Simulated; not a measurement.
Method: DFT PBE, scalar-relativistic, plane waves, PAW. All cells share a 420 eV cutoff and Γ-centred k meshes spaced about 0.3 Å⁻¹ or finer (0.25 for metals, 2π included). Collinear spin where magnetic atoms keep a moment.

All energies are static (0 K, no zero-point motion).

Compare these two cells of Rb3La4Ti, each relaxed at this level.

A. (ferromagnetic moments up to 1.1 μB)

```xyz
8
Lattice="3.7602 0.0000 0.0000 0.0000 3.7602 0.0000 0.0000 0.0000 26.1743" Properties=species:S:1:pos:R:3 pbc="T T T"
Rb    1.8801    1.8801    5.6008
Rb    1.8801    1.8801   13.0871
Rb    1.8801    1.8801   20.5734
La    0.0000    0.0000   24.3107
La    0.0000    0.0000    1.8636
La    0.0000    0.0000    9.3144
La    0.0000    0.0000   16.8599
Ti    1.8801    1.8801    0.0000
```

B. (ferromagnetic moments up to 2.3 μB)

```xyz
8
Lattice="3.7890 2.1876 6.8924 -3.7890 2.1876 6.8924 0.0000 -4.3752 6.8924" Properties=species:S:1:pos:R:3 pbc="T T T"
Rb    0.0000    2.1876    6.8924
Rb   -1.8945   -1.0938    6.8924
Rb    1.8945   -1.0938    6.8924
La    0.0000   -2.1876    3.4462
La    1.8945    1.0938    3.4462
La   -1.8945    1.0938    3.4462
La    0.0000    0.0000   10.3387
Ti    0.0000    0.0000    0.0000
```

Question: Which form is favoured at zero pressure, and by what margin per atom?

Answer: A is lower, by 245 meV/atom. A has space group P4/mmm (No. 123), 46.3 Å³/atom and no gap on its mesh; B has space group R-3m (No. 166), 42.8 Å³/atom and no gap. Counting all near atoms (those within 1.25 times the shortest distance at each site; a plus sign parts nearer from farther groups; a slash parts the counts of unlike sites), A has Rb 4+8, La 4+5/4+8, Ti 8+4 and B has Rb 12, La 12, Ti 12. The lower one is the more open, so pressure narrows the difference. Even the lower one lies +0.46 eV/atom against the reference forms of the elements (uncorrected), so neither is stable at this level. Both come from trial cells of a structure search.

The magnetic state reached may not be the lowest. Cells relaxed within their symmetry can be saddle points. Some candidate types were left out of the draw beforehand, so a known form may be missing.

Run times: of two of the runs behind this (PBE cell relaxation; inputs of 8 atoms), the shorter took 21 min of wall time and the longer 29 min, on one thread of Arm Neoverse N1. Launch command: `dft run input.yaml --threads 1 --pin off --max-ram 2560MiB --backend cpu --events-out ev --progress --plain --runs-dir out`. The hosts were shared with other jobs. The program was a development build.
